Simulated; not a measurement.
## Notes on MnBrO

```
Mn O Br
1.0
     3.79260    0.00886   -0.03208
     0.00886    3.90718    0.05407
    -0.06038    0.10178    7.16949
Mn O Br
2 2 2
Direct
  0.96367 0.51092 0.17561
  0.47121 0.00372 0.83859
  0.97770 0.96716 0.97967
  0.47420 0.47506 0.01465
  0.98664 0.52932 0.62610
  0.50174 0.03630 0.36178
```

Level: LDA, with U = 5.83 eV and J = 0.86 eV on Mn d (all-electron-ortho-atomic projectors), spin-orbit coupling; 420 eV; 5×5×3 (shifted by 0.5, 0, 0.5 steps) mesh; fermi-dirac occupations (width 0.1 eV); the program, fixed geometry.

Magnetic state (reached from a saved solution, and it need not be the lowest): Mn1 along (0.04, 0.02, -1.00), Mn2 along (0.05, 0.02, -1.00).

Problem. How is the charge shared?

Solution. Bader charges in e: Mn +1.46, Br -0.47, O -0.99. In the mean Mn gives up most and O takes most.

Problem. Is there a gap?

Solution. It is a metal, with about 4.2 states/eV a cell as the mean within 0.25 eV of the Fermi level, mostly O p (48 %) and Br p (44 %).

Problem. Which atom feels the largest force, and which way?

Solution. The largest is on Mn2: 2.11 eV/Å, components (-0.07, -0.10, 2.10). It makes 59° with the line to a nearest neighbour, O3 at 2.15 Å.

Problem. Is the cell too large or too small?

Solution. The pressure is -11.1 GPa (compression positive), so with the atoms held at these fractions the cell would first shrink; the forces are large, so a full relaxation may end otherwise. The principal stresses -12.4, -11.1, -9.6 GPa differ, so its shape would change too.

Problem. How large are the moments?

Solution. Mn1 4.66, Mn2 4.63 μB of spin moment in Bader basins; net size 8.04 μB a cell.

Origin: a cell with some sites substituted, so it need not be a known compound. Caveats: another magnetic order, which this cell may not hold, can open a gap; the k mesh is coarse if the cell is a metal; atoms or cell far from equilibrium; the SCF threshold is loose for a stress.

Run time: the run behind this (6 atoms in its input) needed 3.3 min of wall time on 2 threads (processor not recorded). The program was a development build.
